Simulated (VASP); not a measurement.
Here is a VASP 6.6.1 calculation.

The input INCAR:

```
SYSTEM = TiB4
ALGO = Fast
DIPOL = 0.5 0.5 0.298
EDIFF = 1E-6
ENCUT = 520
GGA = PE
IDIPOL = 3
ISIF = 2
ISMEAR = 0
LASPH = .True.
LCHARG = .False.
LDIPOL = .True.
LREAL = .False.
LWAVE = .False.
NBANDS = 20
NELM = 100
PREC = Accurate
SIGMA = 0.1
```

The input KPOINTS:

```
k-points
0
Gamma
  12 12 1
  0 0 0
```

The input POSCAR:

```
TiB4
1.0
    3.0383198308      0.0000000000      0.0000000000
   -1.5191599154      2.6312621583      0.0000000000
    0.0000000000      0.0000000000     30.2000000800
Ti B
1 4
Direct
    0.0000000000      0.0000000000      0.2980132442
    0.3333333333      0.6666666667      0.2478075421
    0.6666666667      0.3333333333      0.2478075421
    0.3333333333      0.6666666667      0.3482189464
    0.6666666667      0.3333333333      0.3482189464
```

Potentials or basis: VASP PAW PBE potentials, release 64 (Ti_sv, B).

Launch:

```sh
$ cat potpaw_PBE.64/Ti_sv/POTCAR potpaw_PBE.64/B/POTCAR > POTCAR
$ mpirun -np 1 vasp_std > vasp.out
```

(1) Predict the largest force.

(2) Estimate the band gap on the k mesh.

Results:

(1) 0.073 eV/Å.

(2) none (metal or under the smearing width).

Cost: the PBE single point behind this (5 atoms in its input) took 3.2 min on one MPI rank of Intel Xeon 6975P-C (Granite Rapids). The host was shared, so the time is rough.
